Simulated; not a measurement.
Method: DFT PBE, scalar-relativistic, plane waves, PAW. All cells share a 420 eV cutoff and Γ-centred k meshes spaced at most about 0.3 Å⁻¹ (about 0.25 or finer for metals, 2π included). No spin polarisation in the final relaxations.

All energies are static (0 K, no zero-point motion).

Two forms of LiAlH4 were relaxed alike.

1.

```
CELL_PARAMETERS angstrom
7.06752 0.00000 0.00000
0.00000 7.06752 0.00000
0.00000 0.00000 7.06752
ATOMIC_POSITIONS crystal
Li 0.00000 0.50000 0.00000
Li 0.00000 0.00000 0.50000
Li 0.50000 0.00000 0.00000
Al 0.50000 0.00000 0.50000
Al 0.50000 0.50000 0.00000
Al 0.00000 0.50000 0.50000
H 0.73614 0.50000 0.00000
H 0.26386 0.50000 0.00000
H 0.00000 0.50000 0.73614
H 0.00000 0.50000 0.26386
H 0.73614 0.00000 0.50000
H 0.26386 0.00000 0.50000
H 0.00000 0.73614 0.50000
H 0.00000 0.26386 0.50000
H 0.50000 0.00000 0.73614
H 0.50000 0.00000 0.26386
H 0.50000 0.73614 0.00000
H 0.50000 0.26386 0.00000
```

2.

```
CELL_PARAMETERS angstrom
5.57657 0.00000 0.00000
-2.78828 4.82945 0.00000
0.00000 0.00000 9.13071
ATOMIC_POSITIONS crystal
Li 0.66667 0.33333 0.05372
Li 0.33333 0.66667 0.55372
Al 0.66667 0.33333 0.42820
Al 0.33333 0.66667 0.92820
H 0.66667 0.33333 0.25092
H 0.49129 0.98258 0.98717
H 0.49129 0.50871 0.98717
H 0.01742 0.50871 0.98717
H 0.98258 0.49129 0.48717
H 0.50871 0.49129 0.48717
H 0.50871 0.01742 0.48717
H 0.33333 0.66667 0.75092
```

Task: Which form is favoured at zero pressure, and by what margin per atom?

Result: Cell 2 is lower, by 0.34 eV/atom. Cell 1 has space group Pm-3m (No. 221), 19.6 Å³/atom and no gap on its mesh; cell 2 has space group P6_3mc (No. 186), 20.5 Å³/atom and a gap of 5.89 eV. The lower one is the more open, so pressure narrows the difference. In cell 1, around Li lie 4 H at 1.86 Å; around Al lie 4 H at 1.67 Å; around H lie 1 Al at 1.67 Å and 1 Li at 1.86 Å. In cell 2, around Li lie 4 H at 1.80 Å; around Al lie 4 H at 1.62 Å; H on a site of symmetry 3m is surrounded by 1 Al at 1.62 Å and 1 Li at 1.80 Å; 1 more site not described. Both come from invented guesses. A third cell relaxed alike, in P1, lies 7 meV/atom below the lower of the two; the P6_3mc cell fell into it when its atoms were moved at random. The part of the Crystallography Open Database at hand lists LiAlH4 in space group No. 14, which no cell shown has.

Kohn–Sham gaps at this level usually fall short of measured ones. The zero gap of Pm-3m may come from the functional, which often closes small gaps, or the cell may be a true semimetal. With hydrogen, zero-point motion can shift such differences by 10 meV/atom or more. Cells relaxed within their symmetry can be saddle points; a later kick test found a lower structure for LiAlH4 P6_3mc.

Time and hardware: 3 of the runs behind this (PBE cell relaxation; inputs of 12 to 18 atoms) took 30 s to 3 min of wall time each, on one thread of Arm Neoverse V1 or Intel Xeon Platinum 8559C (Emerald Rapids). Launch command: `dft run input.yaml --threads 1 --pin off --max-ram 2048MiB --backend cpu --events-out ev --progress --plain --runs-dir out`. The hosts were shared with other jobs. The program was a development build.
